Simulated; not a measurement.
Method: DFT PBE, scalar-relativistic, plane waves, PAW. Settings: cutoff 420 eV, Γ-centred meshes spaced at most about 0.3 Å⁻¹ (2π included), Gaussian smearing. No spin polarisation in the final relaxations.

These are static total energies at zero pressure. All come from trial cells, and lower structures may exist.

Question: Which of these relaxed structures of LiBH₄ is the lowest in energy?
1.

```cif
data_structure
_symmetry_space_group_name_H-M 'P6_3mc'
_symmetry_Int_Tables_number 186
_cell_length_a 4.9289
_cell_length_b 4.9289
_cell_length_c 7.8786
_cell_angle_alpha 90.000
_cell_angle_beta 90.000
_cell_angle_gamma 120.000
_cell_volume 165.76
loop_
_atom_site_label
_atom_site_type_symbol
_atom_site_symmetry_multiplicity
_atom_site_Wyckoff_symbol
_atom_site_fract_x
_atom_site_fract_y
_atom_site_fract_z
_atom_site_occupancy
Li1 Li 2 b 0.33333 0.66667 0.93180 1
B1 B 2 b 0.66667 0.33333 0.05028 1
H1 H 6 c 0.93493 0.46746 0.99797 1
H2 H 2 b 0.33333 0.66667 0.70471 1
```

2.

```cif
data_structure
_symmetry_space_group_name_H-M 'P1'
_symmetry_Int_Tables_number 1
_cell_length_a 4.1653
_cell_length_b 4.2523
_cell_length_c 6.6957
_cell_angle_alpha 85.565
_cell_angle_beta 80.857
_cell_angle_gamma 60.705
_cell_volume 102.11
loop_
_atom_site_label
_atom_site_type_symbol
_atom_site_symmetry_multiplicity
_atom_site_Wyckoff_symbol
_atom_site_fract_x
_atom_site_fract_y
_atom_site_fract_z
_atom_site_occupancy
Li1 Li 1 a 0.58080 0.71597 0.92796 1
Li2 Li 1 a 0.29609 0.28419 0.42809 1
B1 B 1 a 0.34093 0.33597 0.05088 1
B2 B 1 a 0.67552 0.66395 0.55073 1
H1 H 1 a 0.22602 0.13902 0.13717 1
H2 H 1 a 0.58059 0.18541 0.90673 1
H3 H 1 a 0.08709 0.61039 0.99087 1
H4 H 1 a 0.90727 0.57623 0.66633 1
H5 H 1 a 0.48210 0.42580 0.16726 1
H6 H 1 a 0.69515 0.38836 0.49292 1
H7 H 1 a 0.36434 0.86237 0.63722 1
H8 H 1 a 0.76410 0.81233 0.40522 1
```

Answer: 2. It has space group P1 (No. 1); the next, 1, with space group P6_3mc (No. 186), lies 80 meV/atom higher. Counting H atoms around B and Li (those within 1.25 times the shortest such distance or 1.15 times the sum of covalent radii), the lowest has Li 8, B 4 and the next has Li 4, B 4.

With hydrogen, zero-point motion can shift such differences by 10 meV/atom or more. Cells relaxed within their symmetry can be saddle points. The P1 cell of LiBH4 came from shaking the P6_3mc one. The part of the Crystallography Open Database at hand lists LiBH4 in space groups No. 40, 62, 186; sharing a group (P6_3mc) doesn't make a cell the listed structure. Some candidate types were left out of the draw beforehand, so a known form may be missing.

Timing: of two of the runs behind this (PBE cell relaxation; inputs of 12 atoms), the shorter needed 4.4 s of wall time and the longer 27 s, on 4 threads of Arm Neoverse V1. Launch command: `dft run input.yaml --threads 4 --pin off --max-ram 8192MiB --backend cpu --events-out ev --progress --plain --runs-dir out`. The hosts were shared, and the program was a development build.
